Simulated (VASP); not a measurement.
The system is RuSe2.

```
CELL_PARAMETERS angstrom
1.91005 1.10277 5.77481
-1.91005 1.10277 5.77481
0.00000 -2.20554 5.77481
ATOMIC_POSITIONS crystal
Ru 0.00000 0.00000 0.00000
Se 0.25200 0.25200 0.25200
Se 0.74800 0.74800 0.74800
```

The cell was built by a generator and needn't be a form met in nature.

Base run:

- Program: VASP 6.6.1
- Functional: PBEsol
- Potentials or basis: VASP PAW PBE potentials, release 64 (Ru_pv, Se)
- Cutoff: 520 eV
- k mesh: 6 × 6 × 6
- Occupations: gaussian, width 0.05 eV
- Spin: collinear spin, ferromagnetic start
- Starting moments: [1.0, 0.0, 0.0] μB
- Fixed moment: 4 μB
- Hubbard terms: Ru d U = 5 eV

Its results: pressure -0.3 GPa; net moment 4.00 μB per cell; site moments Ru +3.25; Se +0.17 μB; largest force 0.568 eV/Å.

Task: The run is repeated on the same cell with these changes: fixed moment from 4 μB to none; further incar settings from ALGO = Normal; EDIFF = 1e-06; NBANDS = 24 to ALGO = Normal; EDIFF = 1e-06. What comes out?

Result: Pressure -6.8 GPa; net moment 2.00 μB per cell; site moments Ru +2.10; Se -0.07 μB; largest force 0.588 eV/Å.

Caveats: the PAW data sets were made with another functional, which shifts forces and pressure a little; the moment is held away from its start (some runs); the total moment is fixed, so each spin has its own Fermi level (some runs).

Time and hardware: of two timed runs behind this (PBEsol+U single point; inputs of 3 atoms), the shorter took 3.2 min of wall time and the longer 4.3 min, on one MPI rank of Intel Xeon Platinum 8375C (Ice Lake). Launch command: `mpirun -np 1 vasp_std > vasp.out`. The hosts were shared with other jobs.
